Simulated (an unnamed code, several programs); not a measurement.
LiLaO2, ordered on the rocksalt lattice (R-3m) with 4 atoms a cell, relaxed with r2SCAN in the unnamed code (plane waves, PAW): the symmetry is R-3m (No. 166, trigonal); a = 3.631 Å, c = 15.116 Å in the conventional setting, 14.38 Å³ an atom. Li has 6 O at 2.46 Å; La has 6 O at 2.43 Å; O has 3 La at 2.43 Å and 3 Li at 2.46 Å. The cell was then scaled with its shape and fractional coordinates held, which makes it stiffer than a relaxed compression. These are computed values for a spin-unpolarised cell that may be hypothetical; none is a measurement.

```csv
V (Å³/atom),E (meV/atom)
13.520,21.01
13.952,4.97
14.383,0.00
15.246,17.05
```

Question: Pass a cubic E = c₀ + c₁u + c₂u² + c₃u³, with u = V − 14.275 Å³, through these points.

Answer: c₀ = 0.29, c₁ = -5.559, c₂ = 26.581, c₃ = -3.1765 (meV and Å³).

Question: Where is the minimum, and what bulk modulus follows?

Answer: dE/du = 0 at u = +0.107, so V₀ = 14.38 Å³. B = V₀ d²E/dV² = 14.38 × (2c₂ + 6c₃u) = 14.38 × 51.130 = 735 meV/Å³, and 1 meV/Å³ is 0.16022 GPa: 118 GPa. A third-order Birch-Murnaghan fit to all five points gives 14.38 Å³ and 117 GPa.

Question: Predict the energy and the pressure at the withheld volume, 14.815 Å³.

Answer: With u = +0.540: E ≈ 4.54 meV and P = −dE/dV ≈ -3.26 GPa. The run gives 4.48 meV and, from its stress, -3.24 GPa.

Run times: 5 of the runs behind this (r2SCAN single point; inputs of 4 atoms) needed 5.2 to 6 s of wall time each (median 5.7 s), on 2 threads of Arm Neoverse V1. Launch command: `dft run input.yaml --threads 2 --pin off --max-ram 2764MiB --backend cpu --events-out ev --progress --plain --runs-dir out`. The hosts were shared, so the times are rough. The unnamed code was a development build.
